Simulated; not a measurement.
This Ta5N structure is the end of a relaxation. The cell was found from a proposed guess, not taken from experiment.

Level of theory: DFT PBE, scalar-relativistic, plane waves, PAW. Cutoff 420 eV, Γ-centred mesh, Gaussian smearing, no spin polarisation.

```
Ta N
1.0
    -1.62542    1.62542    9.09396
     1.62542   -1.62542    9.09396
     1.62542    1.62542   -9.09396
Ta N
5 1
Direct
  0.61319 0.61319 0.00000
  0.38681 0.38681 0.00000
  0.00000 0.00000 0.00000
  0.20403 0.20403 0.00000
  0.79597 0.79597 0.00000
  0.50000 0.50000 0.00000
```

The zero of energy is the elements' standard structures at the same level (N₂ as a molecule); no fitted shifts are applied.

Problem. What space group does it have?

Solution. I4/mmm (No. 139). Conventional cell: a = 3.251 Å, c = 18.188 Å. Ta on a site of symmetry 4mm is surrounded by 1 N at 2.06 Å, 4 Ta at 2.83 Å and 9 Ta at 3.09–3.32 Å; around Ta on a site of symmetry 4/mmm lie 4 N at 2.30 Å, 12 Ta at 3.09–3.25 Å and 2 Ta at 3.71 Å; around Ta on a second site of symmetry 4mm lie 8 Ta at 2.83–2.84 Å, 5 Ta at 3.25–3.32 Å and 1 Ta at 3.71 Å; N has 2 Ta at 2.06 Å and 4 Ta at 2.30 Å.

Problem. What is its formation energy per atom?

Solution. −0.37 eV/atom. A negative formation energy is needed for stability but isn't enough: competing phases decide.

Problem. Is it a metal?

Solution. Yes, bands cross the Fermi level on the 14×14×14 mesh.

The last run used a 14×14×14 mesh for its 6-atom cell and Gaussian smearing of 0.10 eV. These runs have no spin–orbit coupling, which can matter for Ta. Symmetry constrained the relaxation, so the result can be a saddle point.

Wall times with 6 atoms in the input, where recorded: PBE single point (2 runs), 35 s each; PBE cell relaxation (2 runs), 35 s to 2.3 min each. They ran on one thread of Intel Xeon Platinum 8488C (Sapphire Rapids). Launch command: `dft run input.yaml --threads 1 --pin off --max-ram 2560MiB --backend cpu --events-out ev --progress --plain --runs-dir out`. This isn't a like-for-like benchmark. The hosts were shared with other jobs. The program was a development build.
